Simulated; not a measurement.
Space group P6_3/mmc (No. 194). a = 4.717 Å, b = 4.717 Å, c = 4.032 Å, α = 90.00°, β = 90.00°, γ = 120.00°
```json
{"atom": "Dy", "site": "2c", "symmetry": "-6m2", "x": "0.3333", "y": "0.6667", "z": "0.2500"}
{"atom": "Be", "site": "2b", "symmetry": "-6m2", "x": "0.0000", "y": "0.0000", "z": "0.2500"}
```

Equation of state of this DyBe structure (not necessarily the ground state), with shape and atoms relaxed at each volume where symmetry leaves them free. It has no gap at any of these volumes. The calculation used an electronic-structure code, DFT PBE, scalar-relativistic, plane waves, PAW, and for the lanthanide a 4f-in-core norm-conserving potential.

Cutoff 630 eV; k points 10×10×10 on the computed 4-atom cell (Γ-centred); Gaussian smearing, width 0.10 eV; no spin polarisation.

```tsv
V (Å³/atom)	E − E(largest V) (meV/atom)	P (GPa)
17.101	33.26	10.02
17.684	2.47	6.97
18.267	-17.90	4.31
18.850	-29.20	2.01
19.433	-32.63	0.01
20.016	-29.30	-1.72
20.599	-20.11	-3.23
21.376	0.00	-4.96
```

**Question.** Fit a third-order Birch–Murnaghan equation, E = E0 + (9V0B0/16)·[(x − 1)³B0' + (x − 1)²(6 − 4x)] with x = (V0/V)^(2/3), to E(V).

**Answer.** V0 = 19.42 Å³/atom, B0 = 62 GPa, B0' = 3.8.

Spin-orbit coupling is left out, which matters for the bands of heavy elements.

The cell was found from a structure generator's guess, not taken from experiment.

The lanthanide is trivalent by construction, without f bands, f moments or other valences.

Timing: of two of the runs behind this (PBE cell relaxation; inputs of 4 atoms), the shorter needed 69 s of wall time and the longer 4.6 min, on one thread of Intel Xeon Platinum 8375C (Ice Lake). Launch command: `dft run input.yaml --threads 1 --pin off --max-ram 2816MiB --backend cpu --events-out ev --progress --plain --runs-dir out`. The hosts were shared with other jobs. The program was a development build.
